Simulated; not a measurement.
Computed with DFT PBE, scalar-relativistic, plane waves, PAW. Settings: cutoff 420 eV, Γ-centred meshes spaced at most about 0.3 Å⁻¹, and about 0.25 Å⁻¹ or finer for metals (2π included), Gaussian smearing. No spin polarisation.

Temperature and zero-point effects are left out.

Two relaxed structures of GaAgI3:

A.

```xyz
10
Lattice="3.8002 2.1941 7.0767 -3.8002 2.1941 7.0767 0.0000 -4.3881 7.0767" Properties=species:S:1:pos:R:3 pbc="T T T"
Ga    0.0000    0.0000   10.6151
Ga    0.0000    0.0000    0.0000
Ag    0.0000    0.0000   15.9226
Ag    0.0000    0.0000    5.3075
I     1.3919    1.9772    8.8459
I    -1.0164    2.1941   12.3843
I     2.4083   -0.2168   12.3843
I    -2.4083    0.2168    8.8459
I     1.0164   -2.1941    8.8459
I    -1.3919   -1.9772   12.3843
```

B.

```xyz
5
Lattice="4.0446 2.3352 3.4998 -4.0446 2.3352 3.4998 0.0000 -4.6703 3.4998" Properties=species:S:1:pos:R:3 pbc="T T T"
Ga    0.0000    0.0000    3.7470
Ag    0.0000    0.0000    7.6307
I     1.9960   -1.1524    5.8354
I     0.0000    2.3048    5.8354
I    -1.9960   -1.1524    5.8354
```

Question: Which is lower in energy, and by how much?

Answer: A is lower, by 97 meV/atom. A has space group R-3c (No. 167), 35.4 Å³/atom and no gap on its mesh; B has space group R3m (No. 160), 39.7 Å³/atom and no gap. Counting I atoms around Ag and Ga (those within 1.25 times the shortest such distance or 1.15 times the sum of covalent radii; the shortest distance is added where it is long for a bond), A has Ga 6, Ag 3 and B has Ga 3 from 3.1 Å, Ag 6. The denser one is the lower, and pressure would at first widen the difference. Both come from invented guesses. The lowest form computed isn't among them: it has space group P-31m (No. 162), 38.3 Å³/atom and lies 10 meV/atom below the best shown.

These runs have no spin–orbit coupling, which can matter for I. In R3m an odd number of electrons in the primitive cell allows no gap without spin; a larger cell or a magnetic state could open one. A magnetic state wasn't ruled out in cells without spin, among them R3m. Cells relaxed within their symmetry can be saddle points. Some structure types and database cells were kept out of the candidates from the start, so a known form may be missing.
